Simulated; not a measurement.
# Orbital-resolved density of states of MgTe

```
CELL_PARAMETERS angstrom
0.00000 2.98787 2.98787
2.98787 0.00000 2.98787
2.98787 2.98787 0.00000
ATOMIC_POSITIONS crystal
Mg 0.00000 0.00000 0.00000
Te 0.50000 0.50000 0.50000
```

Atoms are numbered in the order listed.

The structure comes from a relaxation in the same program, started in the rocksalt type, and has space group Fm-3m. Whether it is a known phase or the ground state wasn't checked.

No spin–orbit coupling, which matters for the heavy atoms here.

All numbers below come from DFT, PBE, all-electron LAPW, scalar-relativistic.

Settings: a Γ-centred 11×11×11 k mesh, Fermi–Dirac smearing of 0.08 eV, basis error target 0.5 meV/atom, no spin polarisation.

States per eV for one atom of each kind, in 0.4 eV bins named by their centres, from the valence-band top, projected on a minimal set of Löwdin-orthogonalised atomic shells; orbitals are real harmonics on the Cartesian axes, equal curves share a column, and empty bins are left out, as is all above 4.2 eV, near the top of the computed bands.

Te2 5p:

```
# E all pz=px=py
-10.8 0.01 0.00
-10.4 0.03 0.01
-10.0 0.02 0.01
-4.8 0.06 0.02
-4.4 0.46 0.15
-4.0 1.35 0.45
-3.6 1.16 0.39
-3.2 0.54 0.18
-2.8 0.85 0.28
-2.4 0.99 0.33
-2.0 1.35 0.45
-1.6 1.70 0.57
-1.2 1.67 0.56
-0.8 1.72 0.57
-0.4 1.11 0.37
0.0 0.17 0.06
0.8 0.01 0.00
1.2 0.02 0.01
1.6 0.05 0.02
2.0 0.08 0.03
2.4 0.11 0.04
2.8 0.21 0.07
3.2 0.18 0.06
3.6 0.15 0.05
4.0 0.03 0.01
```

Mg1 3s:

```
# E all
-11.2 0.09
-10.8 0.15
-10.4 0.14
-10.0 0.05
-4.8 0.03
-4.4 0.17
-4.0 0.34
-3.6 0.22
-3.2 0.09
-2.8 0.08
-2.4 0.08
-2.0 0.08
-1.6 0.06
-1.2 0.03
-0.8 0.01
0.8 0.07
1.2 0.13
1.6 0.19
2.0 0.24
2.4 0.31
2.8 0.47
3.2 0.40
3.6 0.36
4.0 0.05
```

Te2 5s:

```
# E all
-11.2 0.18
-10.8 0.56
-10.4 1.59
-10.0 2.16
-4.4 0.01
-4.0 0.05
-3.6 0.06
-3.2 0.04
-2.8 0.03
-2.4 0.02
-2.0 0.02
-1.6 0.01
-1.2 0.01
1.2 0.01
1.6 0.01
2.0 0.01
2.4 0.01
2.8 0.02
3.2 0.03
3.6 0.07
4.0 0.01
```

Time and hardware: the run behind this (2 atoms in its input) took 7.6 s on one thread (processor not recorded). The program was a development build.
